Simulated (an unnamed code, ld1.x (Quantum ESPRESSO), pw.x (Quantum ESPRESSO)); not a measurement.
## lithium: does the PAW potential hold in the solid?

```
Element                 : lithium (Li)
Generator               : ld1.x (Quantum ESPRESSO) 7.5
Type                    : PAW
Functional              : LDA (PW92)
Relativity              : scalar-relativistic
Frozen core             : [He]
Valence charge          : 1
Reference configuration : 2s0 2p1
Partial waves           : 2s (bound, empty): rcut 2.50, rcutus 2.65 bohr; 2s channel at 2.9 Ry: rcut 2.50, rcutus 2.65 bohr; 2p (bound): rcut 4.00, rcutus 4.45 bohr; 2p channel at 1.55 Ry: rcut 4.00, rcutus 4.45 bohr
Local potential         : all-electron potential smoothed inside 2.65 bohr (lloc = -1)
Core correction         : Bessel-smoothed model core inside 1.75 bohr
Augmentation charge     : PSQ, inside the norm-conserving radii
```

Atomic tests: cutoffs needed: 6 Ry and 6 Ry (the cutoffs (Ry, on a coarse ladder) from which the occupation-weighted sum of valence levels, in a spherical-Bessel basis at the reference potential, stays within 10 and 1 mRy of its value at 400 Ry); ghost test: no extra level below or beside the all-electron valence levels (s, p, d, f tested) (spherical-Bessel basis up to 400 Ry, 20 bohr box); configuration tests: test run stopped at test 1 of 4 (negative rho).

Crystal test: fcc Li in pw.x 7.5, no spin, 13³ k-points, Fermi–Dirac smearing 0.01 Ry, cutoffs 40/320 Ry. The reference is all-electron LAPW (unnamed code) with the same functional, mesh and smearing; V0 and B0 come from Birch–Murnaghan fits to the pressures at five volumes. Errors are pseudo minus all-electron; Δ is the rms difference of the E(V) curves that follow from these fits, minima aligned, over ±6 % about the mean V0. Mesh and smearing are coarse, so the numbers serve the comparison and aren't converged zero-temperature values; the lattice is a test structure that the element need not adopt.

```csv
V (Å³/atom),P all-electron (GPa),P pseudo (GPa)
18.111,0.78,0.81
18.587,0.35,0.32
19.064,-0.04,-0.12
19.541,-0.39,-0.51
20.017,-0.70,-0.86
```

All-electron: a0 = 4.237 Å (V0 = 19.01 Å³/atom), B0 = 14.9 GPa.

Pseudopotential: mean pressure error (GPa): -0.07; a0 (Å): 4.231; a0 error (%): -0.14; B0 error (%): +14.3; Δ (meV/atom): 0.3. The largest radius (4.45 bohr) exceeds half the bond length (2.83 bohr), so the spheres overlap, which is one possible source of error among others. This is a poor potential for the solid. Atomic configuration tests: test run stopped at test 1 of 4 (negative rho).

Task: At the middle volume, how do free energy and pressure move when the wave cutoff is lowered (ecutrho held at 320 Ry)?

Result:

| cutoff (Ry) | shift of F (meV/atom) | shift of P (GPa) |
| --- | --- | --- |
| 18 | +0.0 | +0.00 |
| 24 | +0.0 | +0.00 |
| 32 | +0.0 | +0.00 |

The 8 pw.x runs together took about 31 s on one core of a shared server CPU.
